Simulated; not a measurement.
# Quadrupolar parameters in Mo3Se4 at a changed volume

The cell is a COD entry, relaxed with PBE at fixed cell and then changed (volume scaled by 1.02, ions relaxed).

Space group R-3:H (No. 148); a = 9.6082, c = 11.2843 Å, γ = 120.00°.

```
site  Wyckoff  site symmetry       x       y       z
  Mo      18f              1  0.8302  0.8489  0.3954
 Se7      18f              1  0.9636  0.6727  0.4178
Se13       6c             3.  0.0000  0.0000  0.2159
```

One atom of each set is listed; the run and its k-mesh use a cell of 14 atoms with edges of 6.70, 6.70, 6.70 Å.

Method: Kohn–Sham DFT, PBE, plane waves and PAW, scalar-relativistic, 420 eV cutoff, Γ-centred 6×6×6 k-points, Fermi–Dirac smearing 0.05 eV.

C_Q = eQV_zz/h, which is 24.18 MHz for Q = 1 b and V_zz = 10²¹ V/m²; η = (V_xx − V_yy)/V_zz. ν_Q = 3|C_Q|/[2I(2I − 1)].

Mo-95: I = 5/2, Q = -22.00 mb. Nuclear quadrupole moments: year-2017 set (Pyykkö).

Q: Which values are expected at the nuclei?

A: 

| site | atoms | first shell | C_Q (MHz) | η | ν_Q (MHz) |
| --- | --- | --- | --- | --- | --- |
| Mo | 6 | 5 Se at 2.55–2.63 Å; also 4 Mo at 2.68–2.82 Å | -1.77 | 0.71 | 0.265 |

Se has no stable isotope with a ground-state quadrupole moment in the table, so these sites are left out.

The run finds no gap above 0.1 eV (a metal, or nearly one), so the gradients can move by 10 % or more with the k-mesh. Without spin–orbit coupling (the program notes it for Mo) the gradients can shift by some per cent, and by up to a factor of two, as the program warns.

The run behind this (14 atoms in its input) took 69 s (wall time) on 4 threads of Intel Xeon Platinum 8259CL (Skylake/Cascade Lake), with a peak memory of 2 GiB. The command was `dft run input.yaml --threads 4 --pin off --max-ram 8192MiB --backend cpu --events-out ev --progress --plain --runs-dir out`. The host was shared, so the time is rough. The program was a development build.
